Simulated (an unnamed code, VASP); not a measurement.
## One calculation of Ti2C, two programs

```
CELL_PARAMETERS angstrom
3.06053 0.00000 0.00000
0.00000 3.06053 0.00000
0.00000 0.00000 4.18965
ATOMIC_POSITIONS crystal
Ti 0.00000 0.00000 0.00000
Ti 0.50000 0.50000 0.50000
C 0.00000 0.00000 0.50000
```

Change from the starting cell: ordered vacancies on the anion sites of rock salt (P4/mmm, No. 123).

Alike in both runs: task relaxation of cell and atoms; functional PBE; k mesh 16 × 16 × 12; occupations gaussian, width 0.1 eV; no spin polarisation.

|  | VASP | unnamed code |
| --- | --- | --- |
| version | VASP 6.6.1 | unnamed code |
| potentials or method | VASP PAW PBE potentials, release 64 (Ti_sv, C) | scalar-relativistic, plane waves, PAW |
| plane-wave cutoff (eV) | 600 | 420 |
| valence electrons in the cell | 28 | 28 |

|  | VASP | unnamed code | unnamed code less VASP |
| --- | --- | --- | --- |
| gap on the k mesh at the Fermi level, each at its own relaxed structure (eV) | none | none | - |
| relaxed volume (Å³/atom) | 13.08 | 13.08 | -0.004 |
| relaxed cell length with the largest relative difference (Å) | 3.058 | 3.057 | -0.0007 |

A gap of «none» marks a metal or a gap that the smearing closes.

Time and hardware:

|  | VASP | unnamed code |
| --- | --- | --- |
| wall time | not given | 49 s |
| run on | 1 core | 1 thread |
| processor | Intel Xeon Platinum 8259CL (Skylake/Cascade Lake) | Arm Neoverse V2 |
| launch command | `mpirun -np 1 vasp_std > vasp.out` | `dft run input.yaml --threads 1 --pin off --max-ram 2048MiB --backend cpu --events-out ev --progress --plain --runs-dir out` |

Each time is that of a single run on a host shared with other jobs, which can slow it. The unnamed code's time covers its whole relaxation, of 4 steps. The unnamed code was a development build.
